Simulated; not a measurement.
A relaxation of cell and atoms of MoTe2 in the borrowed K2O type (No. 143) with a plane-wave code, at the level r2SCAN+rVV10. The starting cell comes from a relaxation with PBEsol.

```yaml
crystal:
  lattice:
    - [4.4112801869, -0.0002552649, -5.7634e-06]
    - [0.0004202441, 7.2153379134, 0.0047517476]
    - [0.0002146867, 3.6035653554, 6.2510494836]
  atoms:
    - { symbol: Te, position: [0.1028403744, 0.2822132376, 0.7499904872] }
    - { symbol: Te, position: [0.5871958999, 0.0539224596, 0.5829074296] }
    - { symbol: Te, position: [0.5872053716, 0.5845204251, 0.3641409963] }
    - { symbol: Te, position: [0.102836946, 0.9703804997, 0.280597852] }
    - { symbol: Te, position: [0.587196632, 0.3657530928, 0.0523018406] }
    - { symbol: Te, position: [0.1028297297, 0.7516121292, 0.9687593518] }
    - { symbol: Mo, position: [0.3450184951, 0.6680674576, 0.6664491099] }
    - { symbol: Mo, position: [0.1098470236, 0.3347412197, 0.3331085184] }
    - { symbol: Mo, position: [0.5801835378, 0.0013924887, -0.0002096059] }
kpoints:
  mp_grid: { grid: [6, 4, 4] }
hamiltonian:
  xc: r2scan
  dispersion: rvv10
scf:
  occupations: { method: fermi_dirac, width: 0.03 }
relax:
  f_tol: 0.01
  cell: {}
  max_steps: 120
```

The trajectory has 6 recorded frames, each with fractional positions and then forces in eV/Å along x, y and z. The last, and any step after a large change of cell, is solved on a basis re-selected at its cell; pressure is positive in compression.

Step 1: energy 0.0 meV/atom from step 1, largest force component 0.117 eV/Å, pressure +2.61 GPa; a = 4.411 Å, b = 7.215 Å, c = 7.215 Å, α = 60.00°, β = 90.00°, γ = 90.00°
```
Te 0.1028 0.2822 0.7500    -0.021   0.100  -0.060
Te 0.5872 0.0539 0.5829     0.021  -0.100   0.060
Te 0.5872 0.5845 0.3641     0.021   0.103   0.057
Te 0.1028 0.9704 0.2806    -0.021   0.002   0.117
Te 0.5872 0.3658 0.0523     0.021  -0.002  -0.117
Te 0.1028 0.7516 0.9688    -0.021  -0.103  -0.057
Mo 0.3450 0.6681 0.6664     0.000   0.000   0.000
Mo 0.1098 0.3347 0.3331    -0.050   0.000   0.000
Mo 0.5802 0.0014 0.9998     0.050   0.000   0.000
```

Step 2 (rejected): energy +15.0 meV/atom from step 1, largest force component 0.286 eV/Å, pressure -4.36 GPa; a = 4.476 Å, b = 7.420 Å, c = 7.420 Å, α = 60.00°, β = 90.00°, γ = 90.00°
```
Te 0.1077 0.2887 0.7444    -0.043  -0.264   0.116
Te 0.5823 0.0474 0.5885     0.043   0.264  -0.116
Te 0.5823 0.5902 0.3650     0.043  -0.233  -0.169
Te 0.1077 0.9695 0.2871    -0.043   0.032  -0.286
Te 0.5823 0.3666 0.0458     0.043  -0.032   0.286
Te 0.1077 0.7460 0.9679    -0.043   0.233   0.169
Mo 0.3450 0.6681 0.6664     0.000   0.000   0.000
Mo 0.1093 0.3347 0.3331     0.211   0.000  -0.001
Mo 0.5807 0.0014 0.9998    -0.211   0.000   0.001
```

Step 3: energy -4.5 meV/atom from step 1, largest force component 0.036 eV/Å, pressure -0.25 GPa; a = 4.431 Å, b = 7.292 Å, c = 7.292 Å, α = 60.00°, β = 90.00°, γ = 90.00°
```
Te 0.1031 0.2846 0.7477     0.032  -0.029   0.022
Te 0.5870 0.0516 0.5852    -0.032   0.029  -0.022
Te 0.5870 0.5868 0.3642    -0.032  -0.033  -0.015
Te 0.1031 0.9703 0.2830     0.032  -0.004  -0.036
Te 0.5870 0.3658 0.0499    -0.032   0.004   0.036
Te 0.1031 0.7493 0.9687     0.032   0.033   0.015
Mo 0.3450 0.6681 0.6664     0.000   0.000   0.000
Mo 0.1116 0.3347 0.3331     0.004   0.000   0.000
Mo 0.5784 0.0014 0.9998    -0.004   0.000   0.000
```

Step 4: energy -4.6 meV/atom from step 1, largest force component 0.016 eV/Å, pressure -0.01 GPa; a = 4.429 Å, b = 7.286 Å, c = 7.286 Å, α = 60.00°, β = 90.00°, γ = 90.00°
```
Te 0.1038 0.2839 0.7482    -0.005   0.005   0.000
Te 0.5863 0.0522 0.5847     0.005  -0.005   0.000
Te 0.5863 0.5863 0.3641     0.005   0.003   0.004
Te 0.1038 0.9704 0.2823    -0.005  -0.002   0.005
Te 0.5863 0.3657 0.0506     0.005   0.002  -0.005
Te 0.1038 0.7498 0.9688    -0.005  -0.003  -0.004
Mo 0.3450 0.6681 0.6664     0.000   0.000   0.000
Mo 0.1112 0.3347 0.3331    -0.016   0.000   0.000
Mo 0.5788 0.0014 0.9998     0.016   0.000   0.000
```

Step 5: energy -4.6 meV/atom from step 1, largest force component 0.004 eV/Å, pressure -0.01 GPa; a = 4.429 Å, b = 7.285 Å, c = 7.285 Å, α = 60.00°, β = 90.00°, γ = 90.00°
```
Te 0.1037 0.2840 0.7483     0.002   0.001  -0.001
Te 0.5864 0.0522 0.5846    -0.002  -0.001   0.001
Te 0.5864 0.5863 0.3641    -0.002   0.001   0.000
Te 0.1037 0.9704 0.2823     0.002   0.000   0.001
Te 0.5864 0.3658 0.0506    -0.002   0.000  -0.001
Te 0.1037 0.7499 0.9688     0.002  -0.001   0.000
Mo 0.3450 0.6681 0.6664     0.000   0.000   0.000
Mo 0.1107 0.3347 0.3331     0.004   0.000   0.000
Mo 0.5793 0.0014 0.9998    -0.004   0.000   0.000
```

Step 6: energy -4.7 meV/atom from step 1, largest force component 0.004 eV/Å, pressure 0.00 GPa; a = 4.429 Å, b = 7.285 Å, c = 7.285 Å, α = 60.00°, β = 90.00°, γ = 90.00°
```
Te 0.1037 0.2840 0.7483     0.002   0.001  -0.001
Te 0.5864 0.0522 0.5846    -0.002  -0.001   0.001
Te 0.5864 0.5863 0.3641    -0.002   0.001   0.000
Te 0.1037 0.9704 0.2823     0.002   0.000   0.001
Te 0.5864 0.3658 0.0506    -0.002   0.000  -0.001
Te 0.1037 0.7499 0.9688     0.002  -0.001   0.000
Mo 0.3450 0.6681 0.6664     0.000   0.000   0.000
Mo 0.1107 0.3347 0.3331     0.004   0.000   0.000
Mo 0.5793 0.0014 0.9998    -0.004   0.000   0.000
```

In 5 steps the volume changed by +2.4 %; between the first SCF and the last, each on a basis chosen for its cell, the energy fell by 4.7 meV an atom. At the end: the symmetry is P-3 (No. 147, trigonal); a = 7.285 Å, c = 4.429 Å in the conventional setting, 22.62 Å³ an atom. Te is surrounded by 4 Mo at 2.77–3.04 Å and 5 Te at 3.29–3.39 Å; Mo is surrounded by 6 Te at 2.77 Å; Mo is surrounded by 9 Te at 2.86–3.04 Å.

Command: `dft run input.yaml --threads 2 --pin off --max-ram 29491MiB --backend cpu --events-out ev --progress --plain --runs-dir out`.

Q: What wall time did it need on 2 threads of AMD EPYC 7R13 Processor (Zen 3), on a shared host, and what peak of host memory did it reach?

A: About 5.6 min, with a peak of 1.8 GiB.

The structure was generated, not taken from experiment, and needn't be the ground state; spin polarisation is off.

Overlapping bands make a metal at that level, for which these meshes are coarse; small forces, stresses and energy differences are uncertain. A small overlap in a semilocal functional can be an artefact that a hybrid or GW lifts.
